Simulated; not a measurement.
## A series in volume per atom on HfHg

Plane-wave density functional theory, PAW datasets, Gaussian smearing 0.05 eV: one cell in which all forces lie under 0.002 eV/angstrom; stress (xx yy zz yz xz xy) and pressure positive in compression; site moments are of spin alone; formation energy from the elements run alike, uncorrected. The results are calculated, by an electronic-structure code.

Cell of the first row (space group Pm-3m, No. 221):
```
cell vectors (Å)
   3.3909     0.0000     0.0000
   0.0000     3.3909     0.0000
   0.0000     0.0000     3.3909
atoms (fractions of the cell vectors)
Hf  0.00000  0.00000  0.00000
Hg  0.50000  0.50000  0.50000
```

Settings of every row: paw set soft_2; functional PBEsol; spin treatment none; moment partition spheres; spin axis none; wave cutoff 420 eV; k mesh 10x10x10; SCF start atoms; lower state search light; symmetry use detected.

Atom first moment, atom hubbard u: 0 on all atoms.

Limits: formation energy without spin-orbit coupling on heavy elements; the cell comes from a prototype or a list of computed structures and needn't be the stable phase.

| row | volume per atom (Å³) | energy above relaxed cell (meV per atom) | pressure (GPa) | formation energy (eV per atom) |
| --- | --- | --- | --- | --- |
| 1 | 19.494 | 13.93 | 5.76 | -0.1059 |
| 2 | 19.9 | 3.35 | 2.70 | -0.1165 |
| 3 | 20.306 | 0 | 0.00 | -0.1199 |
| 4 | 20.399 | 0.16 | -0.58 | -0.1197 |
| 5 | 20.712 | ? | ? | ? |
| 6 | 20.825 | 5.06 | -3.07 | -0.1148 |
| 7 | 21.118 | 12.1 | -4.62 | -0.1078 |

Question: what energy above relaxed cell and pressure should row 5 give?

Worked fit of energy above relaxed cell. Take u = (V_r/V)^(2/3) − 1 with V_r = 20.352 Å³ an atom, which is twice the finite (Eulerian) strain; such expansions in the strain, on which the Birch-Murnaghan equation of state is built, carry the rest volume and the bulk modulus. The shown rows have u = 0.02913, 0.01509, 0.00151, -0.00154, -0.0152, -0.02433. Least squares give energy above relaxed cell = 0.035 − 55.08 × u + 18184 × u² + 2785 × u³ meV per atom; a parabola predicts inner rows, each left out in turn, worse (root mean square 0.018 against 0.01 meV per atom). The rows lie off it by 0.00, 0.00, 0.01, 0.00, 0.00, 0.00. Its lowest point lies at u = 0.0015, or V = 20.31 Å³ an atom, and the curvature there gives the bulk modulus at fixed shape and fractions, B = (4/9)(1 + u)² E″(u)/V = 128 GPa. The withheld row has u = -0.01162, so the fit gives 0.035 − 55.08 × (-0.01162) + 18184 × (-0.01162)² + 2785 × (-0.01162)³ = 3.13 meV per atom.

The calculation gave 3.12 meV per atom. The fit lies 0.01 meV per atom (0.072 % of the column's range) above it, one unit of the last digit.

Worked fit of pressure. Take u = (V_r/V)^(2/3) − 1 with V_r = 20.352 Å³ an atom, which is twice the finite (Eulerian) strain; such expansions in the strain, on which the Birch-Murnaghan equation of state is built, carry the rest volume and the bulk modulus. The shown rows have u = 0.02913, 0.01509, 0.00151, -0.00154, -0.0152, -0.02433. Least squares give pressure = −0.295 + 191.25 × u + 562 × u² GPa; a straight line predicts inner rows, each left out in turn, worse (root mean square 0.16 against 0.016 GPa). The rows lie off it by 0.01, -0.02, 0.00, 0.01, 0.00, 0.00. The pressure vanishes at u = 0.0015, or V = 20.31 Å³ an atom, and there the bulk modulus at fixed shape and fractions is B = −V dP/dV = (2/3)(1 + u) dP/du = 129 GPa. The withheld row has u = -0.01162, so the fit gives −0.295 + 191.25 × (-0.01162) + 562 × (-0.01162)² = -2.44 GPa.

The calculation gave -2.44 GPa. The fit meets it to the printed digit.

The other values of row 5: formation energy -0.1167 eV per atom.

Timing: 7 timed runs behind this (PBEsol single point; inputs of 2 atoms) took 1.8 to 2 s of wall time each (median 1.8 s), on 4 threads (processor not recorded). The program was a development build.
